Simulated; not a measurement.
## Two states of CrCl₃

```xyz
8
Lattice="6.1923 0.0000 0.0000 -3.0962 5.3627 0.0000 -3.0962 1.7876 5.6210" Properties=species:S:1:pos:R:3 pbc="T T T"
Cr    0.0000    0.0000    0.0000
Cr    0.0000    3.5751    2.8105
Cl    0.8285    5.3627    4.2158
Cl   -1.9624    3.3989    4.2158
Cl    1.1338    1.9638    4.2158
Cl   -0.8285    1.7876    1.4053
Cl    1.9623    3.7514    1.4053
Cl   -1.1338    5.1865    1.4053
```

The numbers come from plane-wave PAW DFT: PBE, with U_eff = 5.71 eV on Cr d, V = 1.18 eV between Cr d and Cl p within 2.904 Å (all-electron-ortho-atomic projectors), 420 eV, 5×5×5 Γ-centred k points, fermi-dirac occupations (width 0.1 eV). Nothing was relaxed.

State A: Cr1 up, Cr2 down (collinear spin). State B: Cr1 up, Cr2 up (collinear spin).

Question: Which state is lower, and how do they differ?

Answer: State B is lower by 9.3 meV an atom at zero smearing.

```json
{"state": "A", "free energy (meV/atom)": "9.4", "largest moment in a small sphere (μB)": "2.92", "net moment (μB/cell)": "0.00", "gap on mesh (eV)": "2.05", "pressure (GPa)": "-1.3", "largest force (eV/Å)": "0.14"}
{"state": "B", "free energy (meV/atom)": "0.0", "largest moment in a small sphere (μB)": "2.97", "net moment (μB/cell)": "6.00", "gap on mesh (eV)": "1.42", "pressure (GPa)": "-1.2", "largest force (eV/Å)": "0.17"}
```

Origin: a known structure type with other elements, at an estimated volume, so it need not be a known compound. Caveats: an odd or shifted mesh can miss the band edges, so this level's true gap may be smaller.

Timing: of two timed runs behind this (inputs of 8 atoms), the shorter took 69 s of wall time and the longer 2.3 min, on one thread of Intel Xeon 6975P-C (Granite Rapids). Launch command: `dft run input.yaml --threads 1 --pin off --max-ram 2560MiB --backend cpu --events-out ev --progress --plain --runs-dir out`. The hosts were shared, so the times are rough. The program was a development build.
